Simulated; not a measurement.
## Structures of Tl3Re: which is lowest?

Plane-wave DFT with scalar-relativistic PAW potentials, cutoff 420 eV, Γ-centred meshes chosen by cell and gap, Gaussian smearing with energies taken to zero width. Every cell was relaxed (cell and atoms) in a run of its own, within the symmetry of its start. Functional: PBE.

Relaxed structures (starts from databases or built by putting these elements on another compound's sites):
A. Pm-3m, 4 atoms in the computed cell, a = 4.518 Å; sites (symmetry × multiplicity) Tl 4/mm.m × 3, Re m-3m × 1; start: built
B. P6_3/mmc, 8 atoms in the computed cell, a = 4.960 Å, c = 9.111 Å; sites (symmetry × multiplicity) Tl -6m2 × 2 + 3m. × 4, Re -6m2 × 2; start: built

Question: Rank them by energy. Could pressure change the order?

Answer:
| structure | group | E − E(lowest) (meV/atom) | V (Å³/atom) | gap on mesh (eV) |
| --- | --- | --- | --- | --- |
| B | P6_3/mmc | 0.0 | 24.26 | 0.00 |
| A | Pm-3m | 257 | 23.05 | 0.00 |

B is lowest, 257 meV/atom under A. A is denser by 1.21 Å³/atom, so pressure favours it: ΔE/ΔV, with ΔE in eV and 1 eV/Å³ = 160.2 GPa, gives about 34 GPa for equal enthalpy if both cells were rigid; at such pressures compression changes ΔV much, so this is a scale only. Other structures may lie lower than all of these, and vibrations aren't counted.

Spin-orbit coupling is left out, which matters for the bands of heavy elements. For Tl, Pb and Bi spin-orbit coupling shifts energies too.

Timing: of two timed runs behind this (PBE cell relaxation; inputs of 4 to 8 atoms), the shorter took 30 s of wall time and the longer 2.7 min, on one thread of Arm Neoverse V2. Launch command: `dft run input.yaml --threads 1 --pin off --max-ram 2560MiB --backend cpu --events-out ev --progress --plain --runs-dir out`. The hosts were shared, so the times are rough. The program was a development build.
